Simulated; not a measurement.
input.yaml

```yaml
crystal:
  lattice:
    - [14.0, 0.0, 0.0]
    - [0.0, 14.4, 0.0]
    - [0.0, 0.0, 14.8]
  atoms:
    - { symbol: Ir, position: [0.5, 0.5, 0.5], spin: 5.0 }
  symmetry: { detect: false, time_reversal: true }
hamiltonian:
  xc: pbe
  pseudopotentials:
    kind: paw
    paw:
      Ir: "pseudopotentials/Ir.paw"
basis:
  ecutwfc: 420
  fft_grid_basis: typed
kpoints:
  mp_grid: { grid: [1, 1, 1], shift: [0, 0, 0] }
magnetization:
  spin_polarized: true
scf:
  occupations: { method: fermi_dirac, width: 0.01 }
```

Terminal output

```
Warning: where an SCF of this run starts from atoms to list the orders of its open shells, Ir (site 0, from 0) starts with 3.00 μB on its 5d shell, in the place of the 5.00 μB that the deck gives it: its open shells can hold no more by Hund's first rule. To start from spheres of the given moment, type scf.initial_density.shell_occupations: []
Engine: dft, aarch64-unknown-linux-gnu
Pseudopotentials: kind: paw
Pseudopotential: Ir, paw, valence charge 17, recommended cutoff 420 eV (normal) 
Functional definition: PBE
  parameter kappa = 0.804
  parameter beta = 0.06672455060314922
  exchange = pbe_x(kappa = kappa, mu = beta*pi^2/3)
  correlation = pbe_c(beta = beta)
Crystal: 1 atoms, lattice volume = 2983.680 Å³
Basis set: ecut = 420 eV, 58327 PW (Γ)
Bands: 15, of which v1, the nominal top of the filled ones, is band 9 counted from 1 (8 counted from 0)
Symmetry: 1 space group operations
k-points: 1
Non-local potential: Ir, projectors of the file, l = 0: 3, l = 1: 2, l = 2: 2, l = 3: 1
PAW form: soft (Blöchl's): semilocal exchange-correlation on the pseudo side does not see the compensation charge
PAW one-centre angular grid: Ir, 590 points (default); XC on 64 Gauss nodes
Initial density: superposition of atomic densities (neutral atoms: chi_scale 0, normalization atom)
Starting moments: Σ|m| = 5 μB on 1 of 1 site
Initial wavefunctions: pseudopotential atomic-orbital guess
Functional: x = pbe(κ = 0.804, μ = 0.2195149727645171), c = pbe(β = 0.06672455060314922)
iter 1 solved again at ethr=7.99e-4 eV; its pass at ethr=3.10e-3 eV (dr2=1.36e-1 eV) is discarded
SCF iter   1: F=—  HF=-11927.451068 eV  |F-HF|=—  |Δ(HF+E_count)|=         —  Δρ=1.31e-3 (↑4.68e-4 ↓1.31e-3)  dr2=1.36e-1  dr2_m=6.50e-3  M=3.000 μB ∫|m|=3.006 μB  β_m=0.30  ethr=7.99e-4  ⟨swp⟩=1.0  Hψ=249  notcnv=0
Mixer restart at iter 1: flushing history
SCF iter   2: F=—  HF=-11927.497157 eV  |F-HF|=—  |Δ(HF+E_count)|=   4.61e-2  Δρ=8.44e-4 (↑3.02e-4 ↓8.44e-4)  dr2=3.69e-2  dr2_m=5.79e-3  M=3.000 μB ∫|m|=3.006 μB  β_m=0.47  ethr=7.99e-4  ⟨swp⟩=2.0  Hψ=42  notcnv=0
SCF iter   3: F=—  HF=-11927.541887 eV  |F-HF|=—  |Δ(HF+E_count)|=   4.47e-2  Δρ=5.91e-4 (↑2.96e-4 ↓5.91e-4)  dr2=7.43e-3  dr2_m=4.93e-3  M=3.000 μB ∫|m|=3.005 μB  β_m=0.27  ethr=2.17e-4  ⟨swp⟩=3.5  Hψ=73  notcnv=0  defer=1
SCF iter   4: F=—  HF=-11927.617101 eV  |F-HF|=—  |Δ(HF+E_count)|=         —  Δρ=6.14e-3 (↑3.34e-4 ↓6.14e-3)  dr2=2.49e-1  dr2_m=2.59e-1  M=3.000 μB ∫|m|=3.005 μB  β_m=0.74  ethr=4.37e-5  ⟨swp⟩=3.5  Hψ=64  notcnv=0  defer=1
Mixer restart at iter 4: flushing history
SCF iter   5: F=—  HF=-11927.835860 eV  |F-HF|=—  |Δ(HF+E_count)|=   2.19e-1  Δρ=2.59e-3 (↑2.98e-4 ↓2.59e-3)  dr2=6.55e-2  dr2_m=5.68e-2  M=3.000 μB ∫|m|=3.004 μB  β_m=0.87  ethr=4.37e-5  ⟨swp⟩=3.0  Hψ=84  notcnv=0  defer=2
...
SCF iter  17: F=—  HF=-11927.972287 eV  |F-HF|=—  |Δ(HF+E_count)|=   8.52e-6  Δρ=1.85e-5 (↑4.48e-6 ↓1.85e-5)  dr2=1.44e-5  dr2_m=2.42e-6  M=3.000 μB ∫|m|=3.018 μB  β_m=0.72  ethr=1.92e-7  ⟨swp⟩=2.5  Hψ=57  notcnv=0  defer=2
SCF iter  18: F=—  HF=-11927.972287 eV  |F-HF|=—  |Δ(HF+E_count)|=   2.02e-7  Δρ=1.15e-5 (↑2.48e-6 ↓1.15e-5)  dr2=2.89e-6  dr2_m=1.19e-6  M=3.000 μB ∫|m|=3.018 μB  β_m=0.86  ethr=8.47e-8  ⟨swp⟩=3.0  Hψ=42  notcnv=0  defer=2
SCF iter  19: F=—  HF=-11927.972288 eV  |F-HF|=—  |Δ(HF+E_count)|=   1.42e-6  Δρ=4.27e-6 (↑1.26e-6 ↓4.27e-6)  dr2=5.04e-7  dr2_m=1.33e-7  M=3.000 μB ∫|m|=3.018 μB  β_m=0.81  ethr=1.70e-8  ⟨swp⟩=2.5  Hψ=47  notcnv=0  defer=2
SCF iter  20: F=—  HF=-11927.972288 eV  |F-HF|=—  |Δ(HF+E_count)|=   2.96e-7  Δρ=3.37e-6 (↑4.17e-7 ↓3.37e-6)  dr2=2.66e-7  dr2_m=8.74e-8  M=3.000 μB ∫|m|=3.018 μB  β_m=0.87  ethr=2.96e-9  ⟨swp⟩=2.5  Hψ=49  notcnv=0  defer=2
SCF iter  21: F=—  HF=-11927.972288 eV  |F-HF|=—  |Δ(HF+E_count)|=   1.60e-7  Δρ=1.67e-6 (↑5.73e-7 ↓1.67e-6)  dr2=8.54e-8  dr2_m=2.26e-8  M=3.000 μB ∫|m|=3.018 μB  β_m=0.87  ethr=1.56e-9  ⟨swp⟩=2.0  Hψ=45  notcnv=0  defer=2
SCF iter  22: F=—  HF=-11927.972288 eV  |F-HF|=—  |Δ(HF+E_count)|=   1.08e-8  Δρ=1.67e-6 (↑4.86e-7 ↓1.67e-6)  dr2=7.40e-8  dr2_m=2.01e-8  M=3.000 μB ∫|m|=3.018 μB  β_m=0.93  ethr=5.03e-10  ⟨swp⟩=2.0  Hψ=45  notcnv=0  defer=2
SCF iter  23: F=—  HF=-11927.972288 eV  |F-HF|=—  |Δ(HF+E_count)|=   6.06e-8  Δρ=1.25e-6 (↑4.02e-7 ↓1.25e-6)  dr2=4.44e-8  dr2_m=9.85e-9  M=3.000 μB ∫|m|=3.018 μB  β_m=0.85  ethr=4.35e-10  ⟨swp⟩=2.0  Hψ=47  notcnv=0  defer=2
SCF iter  24: F=—  HF=-11927.972288 eV  |F-HF|=—  |Δ(HF+E_count)|=   3.74e-8  Δρ=8.18e-7 (↑2.25e-7 ↓8.18e-7)  dr2=1.40e-8  dr2_m=5.09e-9  M=3.000 μB ∫|m|=3.018 μB  β_m=0.87  ethr=2.61e-10  ⟨swp⟩=2.0  Hψ=46  notcnv=0  defer=2
SCF iter  25: F=—  HF=-11927.972289 eV  |F-HF|=—  |Δ(HF+E_count)|=   1.49e-8  Δρ=1.24e-6 (↑9.83e-8 ↓1.24e-6)  dr2=3.11e-8  dr2_m=1.07e-8  M=3.000 μB ∫|m|=3.018 μB  β_m=0.93  ethr=8.25e-11  ⟨swp⟩=1.0  Hψ=86  notcnv=0
SCF iter  26: F=—  HF=-11927.972289 eV  |F-HF|=—  |Δ(HF+E_count)|=   1.40e-8  Δρ=1.12e-6 (↑1.31e-7 ↓1.12e-6)  dr2=2.66e-8  dr2_m=8.93e-9  M=3.000 μB ∫|m|=3.018 μB  β_m=0.97  ethr=8.25e-11  ⟨swp⟩=2.0  Hψ=55  notcnv=0
SCF iter  27: F=-11927.972289 eV  HF=-11927.972289 eV  |F-HF|=6.04e-10  |Δ(HF+E_count)|=   3.88e-9  Δρ=8.07e-7 (↑1.13e-7 ↓8.07e-7)  dr2=9.84e-9  dr2_m=4.89e-9  M=3.000 μB ∫|m|=3.018 μB  ethr=8.25e-11  ⟨swp⟩=2.5  Hψ=56  notcnv=0
SCF 1 converged in 27 iterations: F = -11927.972289 eV  dr2 = 9.84e-9
iteration 27: the least curvature of the free energy that was read at this close is 0.001 (0.096 in the run's own bands): near zero (its residual is 0.001), and the free energy falls along no way that was tried (none was if the reading's last walks met no value under 0.05)
SCF converged after 27 iterations
Magnetization: 3.0000 μB (10.0000 up, 7.0000 down)
Absolute magnetization: 3.0184 μB (∫|ρ↑−ρ↓|, with the PAW one-centre terms)
Spin contamination: 0.0029 ħ² per cell (⟨S²⟩ above its minimum at these occupations)
Per-site moments (μB) at R_I (Å): [(3.0000042239139386, 5.775)]
Free energy (F): -11927.972289 eV
Harris-Foulkes:  -11927.972289 eV  (|F-HF|=6.04e-10)
Internal energy: -11927.972215 eV  (E = F + TS)
E sigma→0 (E₀):  -11927.972252 eV
Entropy (-TS):   -0.000074 eV (-0.074 meV/atom)
Fermi energy:    -4.996030 eV
--- Per-component energies (eV) ---
  E_band       = -564.675891
  E_kinetic    = 617.842912
  E_local      = -4720.410459  (includes V_loc(G=0)·N_el)
  E_nonlocal   = 78.921037
  E_hartree    = 1992.232126
  E_xc         = -261.407584
  E_vxc        = -290.745308  (∫ρ·V_xc dr)
  E_paw        = -9225.387096  (= ΣΔE_a)
  E_vpaw       = -234.744556  (= ΣTr[D̂ρ^β])
  E_aug_tail   = 0.000064  (compensation charges beyond the density's cutoff)
  E_ewald      = -409.763215
  E_smearing   = -0.000074  (= −TS)
  E_closure    = -0.000000  (closes the sum)
  Σ components = -11927.972289   (vs F -11927.972289, Δ=0.00e0)
--- Band table (eV) ---
  k-point 0 ↑: bands = ["-96.5837", "-53.6948", "-53.6942", "-53.4855", "-7.1523", "-7.1523", "-6.6567", "-6.3382", "-6.3380", "-5.8642", "-1.2160", "-1.2153", "-0.8716", "-0.0328", "0.6800"]
  k-point 0 ↓: bands = ["-95.4749", "-52.2470", "-52.2468", "-52.0728", "-5.3005", "-5.3004", "-5.0738", "-4.9183", "-4.5213", "-4.5211", "-0.6216", "-0.5059", "-0.5033", "0.0219", "0.7000"]
```

Launched by

```sh
dft run input.yaml --threads 4 --pin off --max-ram 8192MiB --backend cpu --events-out ev --progress --plain --runs-dir out
```

On 4 threads of Arm Neoverse V1 (shared host) this took about 42 s of wall time and 160 s of CPU time, with 1.6 GiB at the peak.
